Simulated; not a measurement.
Run, Ag₈S₃

The input, for the program (plane waves, PAW):

```yaml
crystal:
  lattice:
    - [4.318855, 0.016185, -0.06577]
    - [0.02644, 7.073069, -0.030402]
    - [-1.457932, -0.039154, 7.994255]
  atoms:
    - { symbol: Ag, position: [0.743387, 0.996534, 0.323571] }
    - { symbol: Ag, position: [0.708738, 0.494317, 0.199756] }
    - { symbol: Ag, position: [0.266396, 0.013619, 0.731463] }
    - { symbol: Ag, position: [0.264451, 0.46751, 0.814022] }
    - { symbol: Ag, position: [0.252126, 0.301763, 0.437417] }
    - { symbol: Ag, position: [0.130992, 0.81866, 0.076973] }
    - { symbol: Ag, position: [0.740667, 0.724655, 0.573341] }
    - { symbol: Ag, position: [0.725225, 0.199375, 0.927404] }
    - { symbol: S, position: [0.348948, 0.243876, 0.123412] }
    - { symbol: S, position: [0.184612, 0.744082, 0.394852] }
    - { symbol: S, position: [0.876032, 0.227208, 0.662634] }
kpoints:
  mp_grid: { grid: [4, 3, 3], shift: [0.5, 0.5, 0.5] }
magnetization:
  spin_polarized: true
scf:
  occupations: { method: fermi_dirac, width: 0.0607 }
  lower_state_search: "off"
  max_iter: 200
hamiltonian:
  pseudopotentials: { kind: paw }
  xc: pbe
total_charge: 2
basis:
  ecutwfc: 420
  fft_grid_basis: typed
output:
  forces: true
  stress: true
  eigenvalues: true
  populations: true
  elf: true
  write_potential: true
  volumetric_format: npy
  dos:
    e_range: [-12, 8]
    de: 0.05
    projected: { site_lists: { Ag: [Ag], S: [S] } }
checkpoint:
  read: saved_state
```

The saved state is an earlier solution for the same cell, perhaps on another mesh. The state carries no moments; the state need not be the lowest.

Excerpt of what it printed:

```
Pseudopotentials: kind: paw
Pseudopotential: Ag, paw, valence charge 19, recommended cutoff 420 eV (normal), Ag.paw
Pseudopotential: S, paw, valence charge 6, recommended cutoff 420 eV (normal), S.paw
Functional definition: PBE
  exchange = pbe_x(kappa = kappa, mu = beta*pi^2/3)
  correlation = pbe_c(beta = beta)
Crystal: 11 atoms, lattice volume = 243.519 Å³
Basis set: ecut = 420 eV, 4763 PW (Γ), exchange–correlation on 60×96×120 points (8 copies of the dense FFT grid, shifted against one another)
Bands: 101, of which v1, the nominal top of the filled ones, is band 84 counted from 1 (83 counted from 0)
Symmetry: 1 space group operations
Space group: P1 (ITA 1), of the structure as read, at distance tolerance 6.2e-5 Å
k-points: 18 of 36 (time reversal used)
Initial density: read from a saved state, or passed on in memory by an earlier SCF of this step, an earlier step, the calling program or the single point that the run made first
Functional: x = pbe(κ = 0.804, μ = 0.2195), c = pbe(β = 0.0667)
SCF iter   1: F=—  Δρ=1.02e-3  dr2=1.72e-3  dr2_m=0.00e0  M=0.000 μB ∫|m|=0.000 μB
SCF iter   2: F=—  Δρ=7.30e-4  dr2=9.75e-4  dr2_m=0.00e0  M=0.000 μB ∫|m|=0.000 μB
SCF iter   3: F=—  Δρ=7.02e-5  dr2=8.49e-5  dr2_m=0.00e0  M=0.000 μB ∫|m|=0.000 μB
SCF iter   4: F=—  Δρ=4.40e-5  dr2=2.36e-5  dr2_m=0.00e0  M=0.000 μB ∫|m|=0.000 μB
SCF iter   5: F=—  Δρ=1.12e-5  dr2=3.22e-6  dr2_m=0.00e0  M=0.000 μB ∫|m|=0.000 μB
SCF iter   6: F=—  Δρ=5.75e-6  dr2=7.28e-7  dr2_m=0.00e0  M=0.000 μB ∫|m|=0.000 μB
SCF iter   7: F=—  Δρ=3.55e-6  dr2=1.82e-7  dr2_m=0.00e0  M=0.000 μB ∫|m|=0.000 μB
SCF iter   8: F=-63448.1996 eV  Δρ=1.45e-6  dr2=4.69e-8  dr2_m=0.00e0  M=0.000 μB ∫|m|=0.000 μB
Magnetization: 0.0000 μB (84.0000 up, 84.0000 down)
Absolute magnetization: 0.0000 μB (∫|ρ↑−ρ↓|)
Spin contamination: 0.0000 ħ² per cell (⟨S²⟩ above its minimum at these occupations)
Per-site moments (μB) at R_I (Å): [(0.0, 1.0674), (0.0, 0.9747), (0.0, 0.9269), (0.0, 1.0450), (0.0, 1.1103), (0.0, 1.0754), (0.0, 1.0546), (0.0, 0.9803), (0.0, 0.9747), (0.0, 1.0546), (0.0, 0.9269)]
Free energy (F): -63448.1996 eV
Harris-Foulkes:  -63448.1996 eV  (|F-HF|=1.31e-8)
Internal energy: -63448.1609 eV  (E = F + TS)
E sigma→0 (E₀):  -63448.1802 eV
Entropy (-TS):   -0.0387 eV (-3.520 meV/atom)
Fermi energy:    9.6681 eV
--- Stress (GPa, compression-positive) ---
       -0.9081      -0.6770       0.5685
       -0.6770      -2.0835       0.1857
        0.5685       0.1857      -3.1238
  P = ⅓ Tr σ = -2.0385 GPa (-20.385 kbar)
--- Löwdin populations: 11 sites ---
  site symbol       q [e]    m [muB]
     0     Ag     18.4532     0.0000
     1     Ag     18.4678     0.0000
     2     Ag     18.4717     0.0000
     3     Ag     18.4917     0.0000
     4     Ag     18.4464     0.0000
     5     Ag     18.5135     0.0000
     6     Ag     18.4699     0.0000
     7     Ag     18.4459     0.0000
     8      S      6.5225     0.0000
     9      S      6.5563     0.0000
    10      S      6.5090     0.0000
  spilling = 0.0039 (of n_electrons = 168.0000)
```

Total energies depend on the potentials used, so only differences within one code and one set of settings carry meaning.

Origin: a cell with a point defect, so it need not be a known compound. Caveats: the input typed no starting moments; the k mesh is coarse if the cell is a metal; atoms or cell far from equilibrium; charged cell with a uniform background.

Timing: the run behind this (11 atoms in its input) took 27 s (wall time) on 2 threads (processor not recorded). The program was a development build.
